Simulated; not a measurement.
**Equation of state of yttrium, hcp**

The calculation used DFT, BLYP, plane waves (420 eV) with PAW, scalar-relativistic. (PAW data from PBE, frozen cores regenerated.)

The cell is scaled uniformly from the relaxed one, with fractional coordinates and shape fixed. Energies are extrapolated to zero smearing, pressures are those at the given smearing. Magnetic state: non-magnetic.

```csv
V (Å³/atom),E − E₀ (meV/atom),P (GPa)
29.665,71.0,6.12
31.013,30.0,3.76
32.361,7.1,1.75
33.710,0.0,0.04
35.058,6.1,-1.40
36.407,23.5,-2.62
37.755,50.2,-3.64
```

(1) Fit a third-order Birch-Murnaghan equation.

Results:

(1) V₀ = 33.73 Å³/atom, B₀ = 39 GPa, B₀′ = 3.1.

Cost: 7 timed runs behind this (BLYP equation of state; inputs of 2 atoms) took 3.8 to 5.2 s of wall time each (median 4.4 s), on 4 threads (processor not recorded). The program was a development build.
